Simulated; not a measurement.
**Cd2SeS: a single-point run**

Aim: a sound single-point run of Cd2SeS. The structure is shown as the input types it. The cell is built on a prototype (ordering on rocksalt) and needn't be the phase found in nature.

Method: density functional or hybrid calculation with the settings of its input, plane waves (as first typed).

1 further run of the same task is left out (it didn't finish).

**1. Starting point**

It takes space group P4/mmm (No. 123, tetragonal). Conventional cell: a = 3.944 Å, b = 3.944 Å, c = 5.568 Å, α = 90.00°, β = 90.00°, γ = 90.00°. Around S (site symmetry 4/mmm) lie 6 Cd at 2.78 to 2.79 Å. Cd (site symmetry 4/mmm) has 2 S at 2.78 Å and 4 Se at 2.79 Å as nearest neighbours. Around Se (site symmetry 4/mmm) lie 6 Cd at 2.78 to 2.79 Å. Cd (site symmetry 4/mmm) has 2 Se at 2.78 Å and 4 S at 2.79 Å as nearest neighbours.

As a file:

```xyz
4
Lattice="3.9439 0.0000 0.0000 0.0000 3.9439 0.0000 0.0000 0.0000 5.5677" Properties=species:S:1:pos:R:3 pbc="T T T"
S     0.0000    0.0000    0.0000
Cd    0.0000    0.0000    2.7839
Se    1.9720    1.9720    2.7839
Cd    1.9720    1.9720    0.0000
```

**2. The run**

The input, input.yaml:

```yaml
crystal:
  lattice:
    - [3.9439015908, 0.0, 0.0]
    - [0.0, 3.9439015908, 0.0]
    - [0.0, 0.0, 5.5677455844]
  atoms:
    - { symbol: S, position: [0.0, 0.0, 0.0] }
    - { symbol: Cd, position: [0.0, 0.0, 0.5] }
    - { symbol: Se, position: [0.5, 0.5, 0.5] }
    - { symbol: Cd, position: [0.5, 0.5, 0.0] }
kpoints:
  mp_grid: { grid: [4, 4, 2] }
hamiltonian:
  xc: hse06
scf:
  occupations: { method: fermi_dirac, width: 0.02 }
  n_extra_bands: 5
  max_iter: 62
output:
  forces: true
  stress: true
  eigenvalues: true
basis:
  ecutwfc: 80
```

On the command line:

```sh
$ dft run input.yaml --threads 4 --pin off --max-ram 3686MiB --backend cpu --events-out ev --progress --plain --runs-dir out
```

What happens when this is run?

The program finished normally, with warnings (cutoff below recommended, filled band counts differ across k points, stress exchange threshold loose). It gives a pressure of 77 GPa, which is large; a structure far from rest gives such values too, whatever the setting.

Look at the input: basis.ecutwfc is 80. With so few plane waves the basis is incomplete by a wide margin. The potentials' recommended cutoff is 420 eV.

To check: delete basis.ecutwfc (the default then holds).

Timing: of two timed runs behind this (inputs of 4 atoms), the shorter took 9.6 s of wall time and the longer 36 s, on 4 threads (processor not recorded). For example: HSE06 single point, 36 s. The program was a development build.
